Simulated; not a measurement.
ZrCl$_{4}$, a known structure type with other elements, at an estimated volume

```
Zr Cl
1.0
     6.23170    0.00000    0.00000
     0.00000    7.26589    0.00000
    -1.99316    0.00000    5.77218
Zr Cl
2 8
Cartesian
  2.6176 2.4513 1.4430
  1.6210 4.8146 4.3291
  1.7030 4.4053 0.0167
  3.5322 4.4053 2.8694
  2.5356 2.8606 5.7554
  0.7064 2.8606 2.9028
  1.4760 0.9991 0.1345
  3.7592 0.9991 2.7516
  2.7626 6.2668 5.6377
  0.4794 6.2668 3.0206
```

Single point with r2SCAN, no spin polarisation. Cutoff 500 eV, PAW datasets, 5×4×5 Γ-centred k mesh, fermi-dirac filling (width 0.1 eV).

Problem. Is there a gap, and of what kind?

Solution. The gap is 4.22 eV, indirect (the least direct gap found is 4.23 eV).

Problem. Is the cell too large or too small?

Solution. The pressure is 6.1 GPa (compression positive), so with the atoms held at these fractions the cell would first expand; the forces are large, so a full relaxation may end otherwise. The principal stresses 5.5, 6.1, 6.7 GPa differ, so its shape would change too.

Problem. Describe some of the short contacts.

Solution. Zr–Cl at 2.26 Å: least valence density 0.74 e/Å³ and ELF 0.38 there. Both are smooth PAW fields, read partly inside the augmentation spheres.

Problem. Give the Bader charges.

Solution. Bader charges in e: Zr +2.39, Cl -0.64 to -0.55. In the mean Zr gives up most and Cl takes most.

Problem. Where is the largest force?

Solution. The largest is on Cl7 (and as large on other atoms): 1.27 eV/Å, components (-0.62, -0.82, -0.75). It makes 179° with the line to a nearest neighbour, Zr1 at 2.26 Å, pointing away from it.

Problem. Is it stable against the elements?

Solution. -2.06 eV an atom against the elements' usual phases (free molecules for gases, crystals otherwise, with no correction for O₂ or N₂), so it is bound against them; other compounds may still compete. Relaxing would lower it.

Problem. Which orbitals make up the band edges?

Solution. Within 0.7 eV of the edges, the states project mainly on Cl p (97 %) below the gap and on Zr d (76 %) and Cl p (19 %) above it.

Origin: a known structure type with other elements, at an estimated volume, so it need not be a known compound.

Time and hardware: the run behind this (10 atoms in its input) took 2.3 min (wall time) on one thread (processor not recorded). The program was a development build.
